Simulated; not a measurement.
Level of theory: DFT PBE, scalar-relativistic, plane waves, PAW. Settings: cutoff 420 eV, Γ-centred meshes spaced at most about 0.3 Å⁻¹, and about 0.25 Å⁻¹ or finer for metals (2π included), Gaussian smearing. No spin polarisation.

These are static total energies at zero pressure.

Two forms of Ca3SiS were relaxed alike.

A.

Space group Pm-3m (No. 221). a = 5.233 Å, b = 5.233 Å, c = 5.233 Å, α = 90.00°, β = 90.00°, γ = 90.00°
```tsv
atom	site	symmetry	x	y	z
Ca	3c	4/mm.m	0.5000	0.0000	0.5000
Si	1a	m-3m	0.0000	0.0000	0.0000
S	1b	m-3m	0.5000	0.5000	0.5000
```

B.

Space group P4mm (No. 99). a = 5.517 Å, b = 5.517 Å, c = 5.824 Å, α = 90.00°, β = 90.00°, γ = 90.00°
| atom | site | symmetry | x | y | z |
| --- | --- | --- | --- | --- | --- |
| Ca | 1b | 4mm | 0.5000 | 0.5000 | 0.0997 |
| Ca | 2c | 2mm. | 0.5000 | 0.0000 | 0.6714 |
| Si | 1b | 4mm | 0.5000 | 0.5000 | 0.5756 |
| S | 1a | 4mm | 0.0000 | 0.0000 | 0.8630 |

Problem. Which would you expect to be lower, and how large is the difference?

Solution. A is lower, by 154 meV/atom. A has the antiperovskite type, space group Pm-3m (No. 221), 28.7 Å³/atom and a gap of 0.13 eV on its mesh; B has space group P4mm (No. 99), 35.5 Å³/atom and no gap. Counting S or Si atoms around Ca (for each partner element, those within 1.25 times its shortest distance or 1.15 times the sum of covalent radii, where it is the nearest in units of that sum or under 1.3; a plus sign parts groups by distance over the sum of covalent radii; a slash parts the counts of unlike sites), A has Ca 2+4 and B has Ca 2/4. The denser one is the lower, and pressure would at first widen the difference. In A, around Ca lie 2 S at 2.62 Å, 4 Si at 3.70 Å and 8 Ca at 3.70 Å; Si has 12 Ca at 3.70 Å; S has 6 Ca at 2.62 Å. In B, Ca on a site of symmetry 4mm has 1 Si at 2.77 Å and 1 Si at 3.05 Å; Si has 5 Ca at 2.77–2.81 Å and 1 Ca at 3.05 Å; S has 4 Ca at 2.98 Å; 1 more site not described. Both come from invented guesses. Shaken at random and relaxed again, A falls into a cell with space group Pm (No. 6), 21 meV/atom lower and the lowest form computed, so it is a saddle point or a shallow minimum.

Kohn–Sham gaps at this level usually fall short of measured ones. The zero gap of P4mm may come from the functional, which often closes small gaps. Cells without such a test can be saddle points. Some candidate types were left out of the draw beforehand, so a known form may be missing.
